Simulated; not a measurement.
# ThGeO4 (zircon): other levels of theory at one geometry

One table from this session's results is given with a row withheld; the runs are named, their logs left out.

Computed with an electronic-structure code (DFT at several levels, plane waves, PAW, unless a step's input says otherwise).

### The structure to begin with

Symmetry: I4_1/amd, No. 141, tetragonal system. The conventional cell has a = 7.308 Å, b = 7.308 Å, c = 6.597 Å, α = 90.00°, β = 90.00°, γ = 90.00°. Ge (site symmetry -4m2) has 4 O at 1.78 Å as nearest neighbours. Th (site symmetry -4m2) is surrounded by 8 O at 2.37 to 2.50 Å. Around O (site symmetry m) lie 1 Ge at 1.78 Å and 2 Th at 2.37 to 2.50 Å.

As a file:

```xyz
12
Lattice="-3.6539 3.6539 3.2986 3.6539 -3.6539 3.2986 3.6539 3.6539 -3.2986" Properties=species:S:1:pos:R:3 pbc="T T T"
Ge    0.0000    0.0000    3.2986
Ge    3.6539    0.0000    1.6493
Th    0.0000    3.6539    1.6493
Th    0.0000    0.0000    0.0000
O     3.6539    2.3233   -1.1817
O     3.6539    1.3305    2.8311
O     3.6539   -1.3305    2.8311
O     0.0000    1.3305    2.1169
O     1.3305    0.0000    4.4804
O     4.9844    0.0000    0.4676
O     2.3233    0.0000    0.4676
O     2.3233    3.6539    1.1817
```

An earlier run at PBE left this cell at 14.680 Å³/atom and 0.02 GPa (4×4×4 mesh), mesh gap 3.88 eV.

Levels to run: PBE+SOC; r²SCAN; PBEsol; LDA. Hardware: 8 threads of an x86-64 CPU, shared host.

The first run:

The input, input.yaml:

```yaml
crystal:
  lattice:
    - [-3.6538801981, 3.6538801981, 3.2986448345]
    - [3.6538801981, -3.6538801981, 3.2986448345]
    - [3.6538801981, 3.6538801981, -3.2986448345]
  atoms:
    - { symbol: Ge, position: [0.5, 0.5, 0.0] }
    - { symbol: Ge, position: [0.25, 0.75, 0.5] }
    - { symbol: Th, position: [0.75, 0.25, 0.5] }
    - { symbol: Th, position: [0.0, 0.0, 0.0] }
    - { symbol: O, position: [0.1388016412, 0.3208751561, 0.8179264851] }
    - { symbol: O, position: [0.6111983588, 0.9291248439, 0.6820735149] }
    - { symbol: O, position: [0.247051329, 0.9291248439, 0.3179264851] }
    - { symbol: O, position: [0.502948671, 0.3208751561, 0.1820735149] }
    - { symbol: O, position: [0.6791248439, 0.8611983588, 0.1820735149] }
    - { symbol: O, position: [0.0708751561, 0.752948671, 0.6820735149] }
    - { symbol: O, position: [0.0708751561, 0.3888016412, 0.3179264851] }
    - { symbol: O, position: [0.6791248439, 0.497051329, 0.8179264851] }
basis:
  ecutwfc: 420
  ecutrho_ratio: 4
kpoints:
  mp_grid: { grid: [4, 4, 4] }
hamiltonian:
  xc: pbe
scf:
  occupations: { method: gaussian, width: 0.05 }
output:
  forces: true
  stress: true
  eigenvalues: true
  populations: true
  hubbard: { sites: [{ species: Th, l: f }] }
  dos: { projected: true, de: 0.02 }
magnetization:
  noncollinear: true
  spin_orbit: true
```

Steps of the session up to this table: PBE+SOC; r²SCAN; PBEsol; LDA.

One table of the session follows, with a row left open; its other results are not shown here.

| level | gap on the mesh (eV) | pressure (GPa) |
| --- | --- | --- |
| PBE | 3.88 | 0.0 |
| LDA | ? | ? |
| PBEsol | 3.77 | -4.9 |
| PBE+SOC | 3.81 | -0.1 |
| r²SCAN | 4.48 | -3.9 |

**Question.** Estimate the row for LDA.

**Answer.** gap on the mesh (eV): 3.71; pressure (GPa): -8.9. In the column «gap on the mesh (eV)» it is the lowest.

The pressure runs from -8.9 GPa (LDA) to 0.0 GPa (PBE); a negative pressure means that level wants a smaller cell, a positive one a larger cell. The gap is widest with r²SCAN (4.48 eV) and narrowest with LDA (3.71 eV). Total energies of different levels have different zeros and can't be compared.

Wall time of the runs with 12 atoms in the input: LDA single point, 6.3 s; PBEsol single point, 6.7 s; r2SCAN single point, 14 s; PBE single point, 24 s; PBE single point with spin-orbit coupling, 30 s. They ran on 8 threads (processor not recorded). Each time covers all that its run computed. The program was a development build.
